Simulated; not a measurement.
Computed with DFT PBE, scalar-relativistic, plane waves, PAW. All cells share a 420 eV cutoff and Γ-centred k meshes spaced at most about 0.3 Å⁻¹ (about 0.25 or finer for metals, 2π included). No spin polarisation.

All energies are static (0 K, no zero-point motion).

Two forms of BaTlH₃ were relaxed alike.

1. Space group Pm-3m (No. 221), cubic, a = 5.040 Å. Ba is surrounded by 6 H at 2.52 Å; Tl has 12 H at 3.56 Å (long contacts); around H lie 2 Ba at 2.52 Å, 4 Tl at 3.56 Å and 8 H at 3.56 Å.

2. Space group Pm-3m (No. 221), cubic, a = 4.500 Å. Ba has 12 H at 3.18 Å and 8 Tl at 3.90 Å; Tl has 6 H at 2.25 Å and 8 Ba at 3.90 Å; around H lie 2 Tl at 2.25 Å, 4 Ba at 3.18 Å and 8 H at 3.18 Å.

Question: Which would you expect to be lower, and how large is the difference?

Answer: Cell 2 is lower, by 33 meV/atom. Cell 1 has the cubic perovskite type, space group Pm-3m (No. 221), 25.6 Å³/atom and a gap of 0.62 eV on its mesh; cell 2 has the cubic perovskite type, space group Pm-3m (No. 221), 18.2 Å³/atom and no gap. Counting H atoms around Ba and Tl (those within 1.25 times the shortest such distance or 1.15 times the sum of covalent radii; the shortest distance is added where it is long for a bond), cell 1 has Ba 6, Tl 12 from 3.6 Å and cell 2 has Ba 12, Tl 6. The denser one is the lower, and pressure would at first widen the difference. Even the lower one lies +0.06 eV/atom against the reference forms of the elements (uncorrected), a margin that errors in the energy of the gaseous reference can exceed. Both come from invented guesses.

Spin–orbit coupling, which can matter for Tl, is left out. Kohn–Sham gaps at this level usually fall short of measured ones. The missing spin–orbit coupling can work the other way here. With hydrogen, zero-point motion can shift such differences by 10 meV/atom or more. Cells relaxed within their symmetry can be saddle points.
